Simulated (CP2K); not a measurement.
Runs of CP2K 2026.2 on CuO. The structure is cubic, space group Pm-3m (No. 221). Conventional cell: a = 2.553 Å, b = 2.553 Å, c = 2.553 Å, α = 90.00°, β = 90.00°, γ = 90.00°. Cu (site symmetry m-3m) is surrounded by 8 O at 2.21 Å. Around O (site symmetry m-3m) lie 8 Cu at 2.21 Å. Measurements of this composition are mostly on another form, of space group No. 15.

| level | potentials or basis | CUTOFF of the grids | D3 from the s-dftd3 library (D3_REFERENCE_CODE) | cutoff radius of the dispersion sum (A) | cutoff of the non-local correlation (Ry) | gap on the mesh (eV) | pressure (GPa) |
| --- | --- | --- | --- | --- | --- | --- | --- |
| r2SCAN | POTENTIAL_UZH Cu GTH-SCAN-q11, O GTH-SCAN-q6; TZVP-MOLOPT-SCAN-GTH basis | 850 Ry | - | - | - | none | 15.2 |
| r2SCAN+D3(BJ)+ATM | POTENTIAL_UZH Cu GTH-SCAN-q11, O GTH-SCAN-q6; TZVP-MOLOPT-SCAN-GTH basis | 850 Ry | yes | 20 | - | none | 12.9 |
| r2SCAN+D3(BJ) | POTENTIAL_UZH Cu GTH-SCAN-q11, O GTH-SCAN-q6; TZVP-MOLOPT-SCAN-GTH basis | 850 Ry | yes | 20 | - | none | 12.0 |
| r2SCAN+D4 | POTENTIAL_UZH Cu GTH-SCAN-q11, O GTH-SCAN-q6; TZVP-MOLOPT-SCAN-GTH basis | 850 Ry | - | 20 | - | none | 13.4 |
| r2SCAN+rVV10 | POTENTIAL_UZH Cu GTH-SCAN-q11, O GTH-SCAN-q6; TZVP-MOLOPT-SCAN-GTH basis | 850 Ry | - | - | 300 | none | (a) |
| PBE | POTENTIAL_UZH Cu GTH-PBE-q11, O GTH-PBE-q6; TZVP-MOLOPT-PBE-GTH basis | 600 Ry | - | - | - | none | (b) |

Alike in all rows: task single point; no spin polarisation; cell as given; k mesh 10 × 10 × 10; smearing fermi-dirac 0.05 eV.

Estimate the missing entries.

(a) 13.3; (b) 24.0.

Caveats: the basis of atomic orbitals isn't converged, which shifts pressures, moduli and gaps; an odd number of electrons without spin polarisation forces a metal; a magnetic or distorted state may lie lower; the run has no spin polarisation; semilocal functionals often make such compounds metallic where correlation or magnetic order opens a gap, which also shifts bond lengths; pairwise dispersion overbinds metals, which lowers pressure and volume (some runs); so large a pressure means that the cell lies far from this level's equilibrium, or that cutoff or potentials fall short (some runs).

A k mesh can miss the band edges.

A gap of «none» marks a metal or a gap under the smearing width.

Not every run made on this cell is shown here.

Cost: 6 timed runs behind this (inputs of 2 atoms) needed 98 s to 3.8 min of wall time each (median 2.9 min), on 2 threads of Arm Neoverse V1 or Arm Neoverse V2. Among them: PBE single point, 98 s; r2SCAN+D3(BJ) single point, 2.9 min; r2SCAN single point, 2.9 min; r2SCAN+D4 single point, 2.9 min. Launch command: `OMP_NUM_THREADS=2 cp2k.psmp -i cuo_scf.inp -o cuo_scf.out`. Each time covers all that its run computed. The hosts were shared with other jobs, which can slow a run.
